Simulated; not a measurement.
All numbers below come from DFT PBE, scalar-relativistic, plane waves, PAW. All cells share a 420 eV cutoff and Γ-centred k meshes spaced about 0.3 Å⁻¹ or finer (0.25 for metals, 2π included). Collinear spin where magnetic atoms keep a moment.

These are static total energies at zero pressure.

Compare these two cells of CoBr4, each relaxed at this level.

A. (ferromagnetic moments up to 2.7 μB)

Space group R3m:H (No. 160). a = 7.967 Å, b = 7.967 Å, c = 13.090 Å, α = 90.00°, β = 90.00°, γ = 120.00°
```tsv
atom	site	symmetry	x	y	z
Co	3a	3m	0.3333	0.6667	0.0680
Br	9b	.m	0.4892	0.5108	0.1261
Br	3a	3m	0.3333	0.6667	0.8937
```

B. (ferromagnetic moments up to 2.7 μB)

Space group I-43m (No. 217). a = 7.753 Å, b = 7.753 Å, c = 7.753 Å, α = 90.00°, β = 90.00°, γ = 90.00°
```json
{"atom": "Co", "site": "2a", "symmetry": "-43m", "x": "0.0000", "y": "0.0000", "z": "0.0000"}
{"atom": "Br", "site": "8c", "symmetry": ".3m", "x": "0.3301", "y": "0.3301", "z": "0.3301"}
```

Problem. Which is lower in energy, and by how much?

Solution. They are level within the accuracy (under 1 meV/atom apart). A has space group R3m (No. 160), 48.0 Å³/atom and a gap of 0.26 eV on its mesh; B has space group I-43m (No. 217), 46.6 Å³/atom and a gap of 0.29 eV. Counting Br atoms around Co (those within 1.25 times the shortest such distance or 1.15 times the sum of covalent radii), A and B both have Co 4. Both come from trial cells of a structure search, whose lowest cell (Cmmm, 31.6 Å³/atom) lies 21 meV/atom below the lower of the two.

No dispersion correction is applied, so the spacing and binding between layers, chains or molecules are poorly described (R3m, I-43m), and this can change margins and order among such cells. Kohn–Sham gaps at this level usually fall short of measured ones. No Hubbard U is applied to the 3d shell of Co. The magnetic state reached may not be the lowest. Small gaps are read on the mesh alone, and bands can cross between its points. Cells relaxed within their symmetry can be saddle points. Some types were kept out of the candidates beforehand, so the set may lack a known form.

Cost: 3 of the runs behind this (PBE cell relaxation; inputs of 5 atoms) took 46 s to 1.8 min of wall time each, on one thread of Arm Neoverse V2. Launch command: `dft run input.yaml --threads 1 --pin off --max-ram 2560MiB --backend cpu --events-out ev --progress --plain --runs-dir out`. The hosts were shared, so the times are rough. The program was a development build.
